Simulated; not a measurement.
**Calculated Zr-91 NMR of the central transition for ZrMo2O8**

Cell: a structure deposited in the COD whose atoms were relaxed with PBE, the cell held.

Space group C2/c (No. 15); a = 11.4330, b = 7.9350, c = 7.4600 Å, β = 122.32°.

| site | Wyckoff | site symmetry | x | y | z |
| --- | --- | --- | --- | --- | --- |
| Zr | 4e | 2 | 0.5000 | 0.4797 | 0.7500 |
| Mo | 8f | 1 | 0.7161 | 0.7795 | 0.7574 |
| O7 | 8f | 1 | 0.6297 | 0.9635 | 0.6634 |
| O11 | 8f | 1 | 0.6533 | 0.6646 | 0.9388 |
| O15 | 8f | 1 | 0.3532 | 0.2958 | 0.7109 |
| O19 | 8f | 1 | 0.5930 | 0.6134 | 0.5798 |

One atom of each set is listed; the run and its k-mesh use a cell of 22 atoms with edges of 6.96, 6.96, 7.46 Å.

Level of theory: DFT, r2SCAN, plane waves and PAW, scalar-relativistic, 500 eV cutoff, Γ-centred 4×4×4 k-points, Fermi–Dirac smearing 0.02 eV.

Zr-91 has I = 5/2 and Q = -176.0 mb (Pyykkö 2018); at 23.5 T its Larmor frequency is ν₀ = 93.4 MHz. Only the quadrupole interaction is simulated: positions count from each site's isotropic chemical shift, and shift anisotropy, dipolar and J coupling are left out.

Problem. Give C_Q, η, the quadrupolar product P_Q = |C_Q|(1 + η²/3)^½, the second-order isotropic shift and the breadth of the pattern (static powder) for each Zr site.

Solution. 

```
site         first shell  C_Q (MHz)     η  P_Q (MHz)  δ_QIS (ppm)  breadth (kHz)
  Zr  8 O at 2.12–2.30 Å      -16.9  0.30       17.1         -202            121
```

δ_QIS = −(ν_Q²/30ν₀²)[I(I+1) − 3/4](1 + η²/3) × 10⁶ ppm with ν_Q = 3|C_Q|/[2I(2I−1)]; it falls as 1/B₀² in ppm, and the breadth as 1/B₀ in kHz.

The largest force is 0.6 eV/Å, so the atoms aren't at the calculated equilibrium and relaxing them would move these values. Without spin–orbit coupling (the program notes it for Zr) the gradients can shift by some per cent, and by up to a factor of two, as the program warns.

Cost: the run behind this (22 atoms in its input) took 4.5 min of wall time on one thread of Arm Neoverse N1. Command: `dft run input.yaml --threads 1 --pin off --max-ram 3072MiB --backend cpu --events-out ev --progress --plain --runs-dir out`. The host was shared, so the time is rough. The program was a development build.
